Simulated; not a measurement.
## Energy, volume and coordination in AsSe3

Computed with DFT PBE, scalar-relativistic, plane waves, PAW. All cells share a 420 eV cutoff and Γ-centred k meshes spaced about 0.3 Å⁻¹ or finer (0.25 for metals, 2π included). No spin polarisation.

All energies are static (0 K, no zero-point motion). Rows are sorted by volume; energies count from the lowest form computed. Coordination counts Se atoms around As (those within 1.25 times the shortest such distance or 1.15 times the sum of covalent radii; a plus sign parts nearer from farther groups).

| row | form | source | atoms | coordination | V (Å³/atom) | gap on mesh (eV) | ΔE (meV/atom) |
| --- | --- | --- | --- | --- | --- | --- | --- |
| 1 | Im-3m | invented | 4 | As 6 | 22.3 | 0 | ? |
| 2 | R-3m | invented | 8 | As 6 | 25.6 | 0.41 | 0 |
| 3 | P-31m | invented | 8 | As 6 | 29.3 | 0 | 121 |
| 4 | P2_1/m | invented | 8 | As 1+4 | 31.1 | 0 | 55 |
| 5 | P-3 | invented | 8 | As 3 | 31.3 | 0.37 | 75 |

The cell of row 1:

```cif
data_structure
_symmetry_space_group_name_H-M 'Im-3m'
_symmetry_Int_Tables_number 229
_cell_length_a 5.6272
_cell_length_b 5.6272
_cell_length_c 5.6272
_cell_angle_alpha 90.000
_cell_angle_beta 90.000
_cell_angle_gamma 90.000
_cell_volume 178.19
loop_
_atom_site_label
_atom_site_type_symbol
_atom_site_symmetry_multiplicity
_atom_site_Wyckoff_symbol
_atom_site_fract_x
_atom_site_fract_y
_atom_site_fract_z
_atom_site_occupancy
As1 As 2 a 0.00000 0.00000 0.00000 1
Se1 Se 6 b 0.50000 0.00000 0.00000 1
```

Q: Estimate the missing energy, and say where the row ranks.

A: 144 meV/atom, which puts it above row 3, the highest in the table. Counting Se atoms around As, row 1 and the lowest form (row 2) both have As 6.

An observed structure of this formula, if there is one, may be missing.

For metals, differences of a few meV/atom aren't resolved. No dispersion correction is applied, so the spacing and binding between layers, chains or molecules are poorly described (R-3m, P2_1/m, P-3), and this can change margins and order among such cells. Kohn–Sham gaps at this level usually fall short of measured ones. In Im-3m an odd number of electrons in the primitive cell allows no gap without spin; a larger cell or a magnetic state could open one. Cells relaxed within their symmetry can be saddle points. Some types were kept out of the candidates beforehand, so the set may lack a known form.

Cost: 10 of the runs behind this (PBE cell relaxation; inputs of 4 to 8 atoms) took 16 s to 14 min of wall time each (median 2.3 min), on one thread of Intel Xeon Platinum 8375C (Ice Lake). Launch command: `dft run input.yaml --threads 1 --pin off --max-ram 2560MiB --backend cpu --events-out ev --progress --plain --runs-dir out`. The hosts were shared, so the times are rough. The program was a development build.
